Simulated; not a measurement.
How an unstable Ta2Mo structure lowers its energy

All numbers below come from DFT PBE, scalar-relativistic, plane waves, PAW. All cells share a 420 eV cutoff and Γ-centred k meshes spaced at most 0.3 Å⁻¹ (0.19 for metals, 2π included).

The start was the cuprite type (Pn-3m, No. 224), relaxed within its symmetry. A cell of 6 atoms (1 times the primitive one) was then disturbed at random, relaxed without symmetry and relaxed once more on a fine mesh. For metals, differences of a few meV/atom aren't resolved. Spin–orbit coupling is left out.

Before:

```
Ta Mo
1.0
     5.40507    0.00000    0.00000
     0.00000    5.40507    0.00000
     0.00000    0.00000    5.40507
Ta Mo
4 2
Cartesian
  1.3513 1.3513 1.3513
  1.3513 4.0538 4.0538
  4.0538 4.0538 1.3513
  4.0538 1.3513 4.0538
  0.0000 0.0000 0.0000
  2.7025 2.7025 2.7025
```

After:

```
Ta Mo
1.0
     2.28194   -4.89348    0.00000
     2.28194    4.89348    0.00000
     0.00000    0.00000    4.64976
Ta Mo
4 2
Direct
  0.57876 0.42124 0.75000
  0.74796 0.25204 0.25000
  0.42124 0.57876 0.25000
  0.25204 0.74796 0.75000
  0.91819 0.08181 0.75000
  0.08181 0.91819 0.25000
```

Problem. Is this a distortion of the same structure or a reconstruction, and what lowers the energy?

Solution. A reconstruction, from Pn-3m (No. 224) to Cmcm (No. 63). Each Ta has on average 8 Ta contacts in place of 12, shorter on average (3.82 → 2.99 Å); each Mo has on average 12 Ta contacts in place of 4, longer on average (2.34 → 3.04 Å); Mo–Mo bonds form, at 2.82 Å.

Problem. What does it gain?

Solution. 2879 meV/atom, with the volume going from 26.32 to 17.31 Å³/atom. Against the elements the energy goes from 2.79 to -0.08 eV/atom.

Cost: 4 runs of about 18 core-minutes in all, on Arm Neoverse V1 (shared hosts).